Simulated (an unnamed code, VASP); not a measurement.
## Fe in VASP and in the unnamed code

```
Fe
1.0
     2.25186    0.00000    0.00000
     0.00000    2.25186    0.00000
     0.00000    0.00000    2.25186
Fe
1
Direct
  0.00000 0.00000 0.00000
```

Alike in both runs: task single point; functional revPBE; k mesh 15 × 15 × 15; occupations fermi-dirac, width 0.1 eV; no spin polarisation.

|  | VASP | unnamed code |
| --- | --- | --- |
| version | VASP 6.6.1 | unnamed code |
| potentials or method | VASP PAW PBE potentials, release 64 (Fe) | plane waves (420 eV) with PAW, scalar-relativistic |
| plane-wave cutoff (eV) | 520 | 420 |
| valence electrons in the cell | 8 | 16 |

|  | VASP | unnamed code | unnamed code less VASP |
| --- | --- | --- | --- |
| pressure (GPa) | 7.7 | 8.6 | +0.97 |

With one functional, cell and mesh, what is left measures potentials, basis and numerics. The two sets of potentials don't hold the same shells in valence.

Caveats: the PAW data sets were made with another functional, which shifts forces and pressure a little (VASP); the run has no spin polarisation. Spin polarisation is off, so any magnetic state and its effect on volume and gap are missing.

How long it took:

- unnamed code: 0.8 s of wall time on 2 threads of an Arm Neoverse V2.

Each run was timed once on a shared host, so it is rough. A run may also have computed things that aren't shown. The unnamed code was a development build. These times show the scale of the cost.
